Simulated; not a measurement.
Method: DFT PBE, scalar-relativistic, plane waves, PAW. Settings: cutoff 420 eV, Γ-centred meshes spaced at most about 0.3 Å⁻¹, and about 0.25 Å⁻¹ or finer for metals (2π included), Gaussian smearing. No spin polarisation.

Each guess is relaxed in cell and atoms at zero pressure, on a coarse mesh first where it starts far from rest and then on a converged one. The steps can't lower the symmetry of the start, but it can rise. Energies are static (0 K, no zero-point motion).

Two unrelaxed guesses for CaPtS3:

A.

```yaml
crystal:
  lattice:
    - [4.68411, 0.00000, 0.00000]
    - [0.00000, 4.68411, 0.00000]
    - [0.00000, 0.00000, 4.68411]
  atoms:
    - { symbol: Ca, position: [0.50000, 0.50000, 0.50000] }
    - { symbol: Pt, position: [0.00000, 0.00000, 0.00000] }
    - { symbol: S, position: [0.50000, 0.00000, 0.00000] }
    - { symbol: S, position: [0.00000, 0.50000, 0.00000] }
    - { symbol: S, position: [0.00000, 0.00000, 0.50000] }
```

B.

```yaml
crystal:
  lattice:
    - [3.31216, 1.91228, 5.40874]
    - [-3.31216, 1.91228, 5.40874]
    - [0.00000, -3.82456, 5.40874]
  atoms:
    - { symbol: Ca, position: [0.75000, 0.75000, 0.75000] }
    - { symbol: Ca, position: [0.25000, 0.25000, 0.25000] }
    - { symbol: Pt, position: [0.50000, 0.50000, 0.50000] }
    - { symbol: Pt, position: [0.00000, 0.00000, 0.00000] }
    - { symbol: S, position: [0.83140, 0.25000, 0.66860] }
    - { symbol: S, position: [0.66860, 0.83140, 0.25000] }
    - { symbol: S, position: [0.25000, 0.66860, 0.83140] }
    - { symbol: S, position: [0.16860, 0.75000, 0.33140] }
    - { symbol: S, position: [0.33140, 0.16860, 0.75000] }
    - { symbol: S, position: [0.75000, 0.33140, 0.16860] }
```

Task: Where do they end, and which end is lower?

Result: B ends lower, by 0.32 eV/atom. A: Pm-3m at 20.6 Å³/atom → Pm-3m (cubic perovskite type) at 21.7 Å³/atom; B: R-3c at 20.6 Å³/atom → R-3c at 19.6 Å³/atom. Counting S atoms around Ca and Pt (those within 1.25 times the shortest such distance or 1.15 times the sum of covalent radii, 1.27 where that leaves under three; a plus sign parts nearer from farther groups; the shortest distance is added where it exceeds 1.18 times the sum of covalent radii), the end of A has Ca 12 from 3.4 Å, Pt 6 and the end of B has Ca 3+6, Pt 6. End of A. Conventional cell: a = 4.769 Å. Around Ca lie 12 S at 3.37 Å; around Pt lie 6 S at 2.38 Å; around S lie 2 Pt at 2.38 Å, 4 Ca at 3.37 Å and 8 S at 3.37 Å. End of B. Conventional cell: a = 7.019 Å, c = 13.754 Å. Around Ca lie 3 S at 2.76 Å, 6 S at 3.15 Å and 2 Pt at 3.44 Å; around Pt lie 6 S at 2.45 Å and 2 Ca at 3.44 Å; S is surrounded by 2 Pt at 2.45 Å, 1 Ca at 2.76 Å, 4 S at 3.15 Å and 2 Ca at 3.15 Å.

Ends held by symmetry can be saddle points. Spin–orbit coupling, which can matter for Pt, is left out.
